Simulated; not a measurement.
HfOS (Janus 2H monolayer), relaxed with r2SCAN: 3 runs in a plane-wave code, each a construction of maximally localised Wannier functions. The sheet's in-plane cell has a = 3.298 Å, b = 3.298 Å (γ = 120.0°), and its outermost atoms lie 2.68 Å apart along the normal. Around Hf lie 3 O at 2.14 Å and 3 S at 2.55 Å; around O lie 3 Hf at 2.14 Å and 1 S at 2.68 Å; around S lie 3 Hf at 2.55 Å and 1 O at 2.68 Å. No spin polarisation. The prototype was imposed, so other structures may be more stable.

```
Hf O S
1.0
     3.29834    0.00000    0.00000
    -1.64917    2.85645    0.00000
     0.00000    0.00000   30.30424
Hf O S
1 1 1
Direct
  0.33333 0.66667 0.30482
  0.66667 0.33333 0.33734
  0.66667 0.33333 0.24881
```
Two periodic directions, a and b.

Windows count from the top of the filled bands; a dash means that no such window was set (without an outer window there is no disentanglement). Rows marked drawn have settings drawn at random (some not listed).

```
functional  SCF mesh  trial orbitals  functions   mesh     window (eV)  frozen (eV)  settings  Ω total (Å²)  Ω invariant (Å²)  largest spread (Å²)  least projectability  interpolation miss of the model's filled bands (eV, to the nearest computed level)
       PBE     9×9×1        O p, S p          6  6×6×1               –            –    chosen         10.81             10.43                 2.42                  0.67                                                                               0.017
    r2SCAN     9×9×1        O p, S p          6  6×6×1               –            –    chosen         10.47             10.12                 2.34                  0.69                                                                               0.013
       PBE     9×9×1            Hf d          5  6×6×1  -26.7 to +14.3            –     drawn          7.11              7.04                 1.48                  0.71                                                                                   –
```

No spin-orbit coupling is included; it can move band edges with weight on the heavy atoms by tenths of an eV.

Cost: 3 timed runs behind this (inputs of 3 atoms) took 5.6 to 15 s of wall time each, on one NVIDIA H100 GPU, with 2 threads of AMD EPYC 7R13 (Zen 3). The hosts were shared, so the times are rough. The program was a development build.
